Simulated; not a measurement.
The calculation used DFT PBE, scalar-relativistic, plane waves, PAW. Settings: cutoff 420 eV, Γ-centred meshes spaced at most about 0.3 Å⁻¹, and about 0.25 Å⁻¹ or finer for metals (2π included), Gaussian smearing. No spin polarisation.

All energies are static (0 K, no zero-point motion).

Two relaxed structures of MoW:

A.

```cif
data_structure
_symmetry_space_group_name_H-M 'Cmmm'
_symmetry_Int_Tables_number 65
_cell_length_a 3.1728
_cell_length_b 4.4879
_cell_length_c 4.4857
_cell_angle_alpha 90.000
_cell_angle_beta 90.000
_cell_angle_gamma 90.000
_cell_volume 63.87
loop_
_atom_site_label
_atom_site_type_symbol
_atom_site_symmetry_multiplicity
_atom_site_Wyckoff_symbol
_atom_site_fract_x
_atom_site_fract_y
_atom_site_fract_z
_atom_site_occupancy
Mo1 Mo 2 a 0.00000 0.00000 0.00000 1
W1 W 2 c 0.50000 0.00000 0.50000 1
```

B.

```cif
data_structure
_symmetry_space_group_name_H-M 'Fd-3m:1'
_symmetry_Int_Tables_number 227
_cell_length_a 6.3448
_cell_length_b 6.3448
_cell_length_c 6.3448
_cell_angle_alpha 90.000
_cell_angle_beta 90.000
_cell_angle_gamma 90.000
_cell_volume 255.41
loop_
_atom_site_label
_atom_site_type_symbol
_atom_site_symmetry_multiplicity
_atom_site_Wyckoff_symbol
_atom_site_fract_x
_atom_site_fract_y
_atom_site_fract_z
_atom_site_occupancy
Mo1 Mo 8 a 0.50000 0.00000 0.50000 1
W1 W 8 b 0.00000 0.00000 0.50000 1
```

Question: Which form is favoured at zero pressure, and by what margin per atom?

Answer: They are level within the accuracy (1 meV/atom apart, with A the lower in these runs). A has Mo and W ordered on bcc sites, space group Cmmm (No. 65), 16.0 Å³/atom and no gap on its mesh; B has the NaTl (B32) type, space group Fd-3m (No. 227), 16.0 Å³/atom and no gap. In A, around Mo lie 4 W at 2.75 Å, 4 Mo at 2.75 Å, 4 W at 3.17 Å and 2 Mo at 3.17 Å; W has 4 Mo at 2.75 Å, 4 W at 2.75 Å, 4 Mo at 3.17 Å and 2 W at 3.17 Å. In B, Mo has 4 Mo at 2.75 Å, 4 W at 2.75 Å and 6 W at 3.17 Å; around W lie 4 Mo at 2.75 Å, 4 W at 2.75 Å and 6 Mo at 3.17 Å. Origin: A, reached from a Materials Project cell; B, invented. Shaken at random and relaxed again, A came back. The lowest form computed isn't among them: it has the caesium chloride type, space group Pm-3m (No. 221), 16.0 Å³/atom and lies 6 meV/atom below the best shown. Checks on A: no imaginary mode at Γ (other wave vectors untested).

The k mesh leaves some 4 meV/atom of noise in the energy of each metallic cell. These runs have no spin–orbit coupling, which can matter for W. Cells without such a test can be saddle points. Some structure types and database cells were kept out of the candidates from the start, so a known form may be missing.
